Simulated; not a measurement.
# ZrS: pressure up to the limit of the methods

One table from this session's results is given with a row withheld; the runs are named, their logs left out.

Program: an electronic-structure code. Level of theory: DFT PBE, with the methods named in each step. These are calculated values, not measurements.

## The system as given

Symmetry: Fm-3m, No. 225, cubic system. The conventional cell has a = 4.986 Å, b = 4.986 Å, c = 4.986 Å, α = 90.00°, β = 90.00°, γ = 90.00°. Zr (site symmetry m-3m) is surrounded by 6 S at 2.49 Å. S (site symmetry m-3m) is surrounded by 6 Zr at 2.49 Å.

Structure file:

```cif
data_structure
_symmetry_space_group_name_H-M 'Fm-3m'
_symmetry_Int_Tables_number 225
_cell_length_a 4.9857
_cell_length_b 4.9857
_cell_length_c 4.9857
_cell_angle_alpha 90.000
_cell_angle_beta 90.000
_cell_angle_gamma 90.000
_cell_volume 123.93
loop_
_atom_site_label
_atom_site_type_symbol
_atom_site_symmetry_multiplicity
_atom_site_Wyckoff_symbol
_atom_site_fract_x
_atom_site_fract_y
_atom_site_fract_z
_atom_site_occupancy
Zr1 Zr 4 a 0.00000 0.00000 0.00000 1
S1 S 4 b 0.50000 0.00000 0.00000 1
```

The file gives the conventional cell by its symmetry; the runs use the cell typed in the input.

Whether this phase is the stable one at these pressures isn't tested.

Atoms are numbered in the order of the input: Zr1, S2.

Set-up of the first run:

Input file input.yaml:

```yaml
crystal:
  lattice:
    - [0.0, 2.4928501611, 2.4928501611]
    - [2.4928501611, 0.0, 2.4928501611]
    - [2.4928501611, 2.4928501611, 0.0]
  atoms:
    - { symbol: Zr, position: [0.0, 0.0, 0.0] }
    - { symbol: S, position: [0.5, 0.5, 0.5] }
kpoints:
  mp_grid: { grid: [15, 15, 15] }
scf:
  occupations: { method: fermi_dirac, width: 0.08 }
hamiltonian:
  xc: pbe
  pseudopotentials: { kind: paw }
output:
  forces: true
  stress: true
relax:
  f_tol: 0.005
  max_steps: 40
  cell: {}
```

The run is started by

```sh
$ dft run input.yaml --threads 1 --pin off --max-ram 2048MiB --backend cpu --events-out ev --progress --plain --runs-dir out
```

Among the steps run: Cell relaxed at zero pressure, PAW; Volume scaled by 1, PAW; Volume scaled by 0.92, PAW; Volume scaled by 0.84, PAW; Volume scaled by 0.84, PAW (level accurate); Volume scaled by 0.76, PAW; Volume scaled by 0.68, PAW; Volume scaled by 0.6, PAW; Volume scaled by 0.52, PAW; Volume scaled by 0.45, PAW; Volume scaled by 0.45, PAW (cutoff 1000 eV).

One of the session's tables, all rows but one given; the rest of the session is left out.

| method | volume over the first | volume (Å³/atom) | pressure (GPa) |
| --- | --- | --- | --- |
| PAW | 1 | 17.869 | -0.01 |
| PAW | 0.92 | 16.440 | 13.38 |
| PAW | 0.84 | 15.010 | 34.21 |
| PAW | 0.76 | 13.581 | 66.89 |
| PAW | 0.68 | 12.151 | 119.10 |
| PAW | 0.6 | 10.722 | 204.50 |
| PAW | 0.52 | ? | ? |
| PAW | 0.45 | 8.041 | 563.63 |
| PAW (cutoff 1000 eV) | 0.45 | 8.041 | 563.52 |
| PAW (level accurate) | 0.84 | 15.010 | 34.29 |

**Question.** Estimate the row for PAW, 0.52.

As computed: volume (Å³/atom): 9.292; pressure (GPa): 348.89. In the column «volume (Å³/atom)» it lies between PAW (cutoff 1000 eV), 0.45 (8.041) and PAW, 0.6 (10.722).

Caveats from the session: At pressures up to 564 GPa the PAW spheres may overlap and frozen cores may not hold, so those PAW values are rough without an all-electron check. Warnings in the runs' records: written density without core change.

Cost: 11 timed runs behind this (inputs of 2 atoms) took 2 to 4.8 s of wall time each (median 2.7 s), on one thread of Intel Xeon 6975P-C (Granite Rapids). The hosts were shared, so the times are rough. The program was a development build.
